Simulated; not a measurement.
# UAs2-type PaAs2

Computed with an electronic-structure code (plane waves, PAW, 420 eV cutoff): PBE, scalar-relativistic, collinear spin, Γ-centred 8×8×4 mesh, 0.05 eV Gaussian smearing. The datasets are the program's generated set soft_2.

```
Pa As
1.0
     4.01903    0.00000    0.00000
     0.00000    4.01903    0.00000
     0.00000    0.00000    8.14205
Pa As
2 4
Direct
  0.50000 0.00000 0.28037
  0.00000 0.50000 0.71963
  0.50000 0.00000 0.64137
  0.00000 0.50000 0.35863
  0.00000 0.00000 0.00000
  0.50000 0.50000 0.00000
```

The start was a prototype's sites filled with these elements; the Crystallography Open Database holds the compound in this structure.

Magnetic state: non-magnetic, site spin moments none.

The run above is the reference. The same cell was run again with other input settings; several of them aren't fit for production, so the rows show the settings' effect and aren't properties of the material.

| keys changed | outcome | ΔE (meV/atom) | P (GPa) | gap on the mesh (eV) | cell moment (μB) | largest force component (eV/Å) | SCF iterations | rough core-seconds | new warnings |
| --- | --- | --- | --- | --- | --- | --- | --- | --- | --- |
| none (reference) | converged | 0.0 | 0.0 | metal | 0.00 | 0.008 | – | – | – |
| scf.eigensolver.kind: "davidson"; basis.precision: "f64" | converged | 0.0 | 0.0 | metal | 0.00 | 0.008 | 12 | 120 | given moment on shells |
| scf.n_extra_bands: 8 | converged | 0.0 | 0.0 | metal | 0.00 | 0.008 | 13 | 90 | given moment on shells; moment headroom below auto |

These changes also left energy (to 0.1 meV/atom), pressure, gap, moment and forces as in the reference: scf.convergence.dr2_threshold: 1e-05.

ΔE is the energy with the smearing extrapolated to zero. It is left out where the change alters the Hamiltonian or the spin treatment. The varied runs start from atomic densities (corrected by the program's trained start where that serves), with the default search for lower states unless a row changes it.

Task: What happens with these changes: scf.n_extra_bands: 32; scf.occupations.method: "gaussian" → "fermi_dirac"; scf.occupations.width: 0.05 → 0.3?

Result: outcome converged, ΔE (meV/atom) 5.4, P (GPa) 1.7, gap on the mesh (eV) metal, cell moment (μB) 0.00, largest force component (eV/Å) 0.126, SCF iterations 13, rough core-seconds 90, new warnings given moment on shells.

Task: What happens with these changes: hamiltonian.hubbard: {"sites": [{"species": "Pa", "l": "f", "u_eff": 2.0}], "double_counting": "fll"}?

Result: outcome converged, P (GPa) 0.9, gap on the mesh (eV) metal, cell moment (μB) 0.15, largest force component (eV/Å) 0.062, SCF iterations 26, rough core-seconds 180, new warnings filled band counts differ across k points.

3 further runs (cut off, refused for memory, with changed atoms or starts, or in doubt) are left out.

Of the reference: Spin–orbit coupling, which matters for such heavy elements, is left out.

Hardware for the timed runs behind this: 4 threads of Arm Neoverse V2. The hosts were shared, and the program was a development build.
